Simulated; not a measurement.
RbCl in the rocksalt structure, relaxed with r2SCAN. The symmetry is Fm-3m (No. 225, cubic); a = 6.612 Å in the conventional setting, 36.13 Å³ an atom. Rb is surrounded by 6 Cl at 3.31 Å; Cl is surrounded by 6 Rb at 3.31 Å.

The axes x, y and z are those of this cell:
```xyz
2
Lattice="0.0000 3.3058 3.3058 3.3058 0.0000 3.3058 3.3058 3.3058 0.0000" Properties=species:S:1:pos:R:3 pbc="T T T"
Rb    0.0000    0.0000    0.0000
Cl    3.3058    3.3058    3.3058
```

Unstrained: The PBE gap is direct at Γ: 4.957 eV. With r2SCAN the gap is 5.556 eV and direct, at Γ. With HSE06 the gap is 6.250 eV and direct, at Γ. Meshes: PBE 6×6×6, r2SCAN 6×6×6, HSE06 4×4×4. Strains are changes of length per length. After each strain the atoms were relaxed again with r2SCAN within the symmetry that the strain leaves, so tilts or polar shifts that break it weren't tested; points keep the names that they have in the unstrained zone. The values are computed, spin-unpolarised, and not measurements.

(1) Estimate what uniaxial -3.57 % along [111], other directions held does to the gap.

(2) Estimate what uniaxial +2.15 % along z, other directions held does to the gap.

(3) One strain changed the r2SCAN stress by xx -1.21, yy -0.18, zz -0.18 GPa (compression positive) and the gap by -0.137 eV (PBE), -0.139 eV (r2SCAN), -0.146 eV (HSE06). Which kind of strain was it, and roughly how large?

Answers

(1) PBE: the gap goes from 4.957 to 5.038 eV (+0.081 eV); with r2SCAN the top three valence levels at Γ, degenerate before, become 1+2 from the top over 44 meV. r2SCAN: the gap goes from 5.556 to 5.639 eV (+0.083 eV). HSE06: the gap goes from 6.250 to 6.339 eV (+0.089 eV). The r2SCAN energy rises by 3.6 meV an atom.

(2) PBE: the gap goes from 4.957 to 4.881 eV (-0.076 eV); with r2SCAN the top three valence levels at Γ, degenerate before, become 2+1 from the top over 23 meV. r2SCAN: the gap goes from 5.556 to 5.479 eV (-0.077 eV). HSE06: the gap goes from 6.250 to 6.170 eV (-0.080 eV). The r2SCAN energy rises by 1.8 meV an atom.

(3) Uniaxial +3.97 % along x, other directions held. The pattern of the stress gives the kind; the size needs the stiffness, so it is an estimate.

The meshes of the hybrids are coarse, so their gaps aren't converged to the digits shown.

The splittings at Γ are without spin-orbit coupling, which regroups them where it is of like size or larger.

Wall time of the runs with 2 atoms in the input: PBE single point (4 runs), 0.62 to 0.85 s each; r2SCAN single point (4 runs), 1.4 to 1.9 s each; HSE06 single point (4 runs), 9.3 to 16 s each. They ran on 2 to 4 threads of AMD EPYC 7R13 (Zen 3), where recorded. Launch command of the longest: `dft run input.yaml --threads 2 --pin off --max-ram 2211MiB --backend cpu --events-out ev --progress --plain --runs-dir out`. Each time covers all that its run computed. Some hosts were shared with other jobs. The program was a development build.
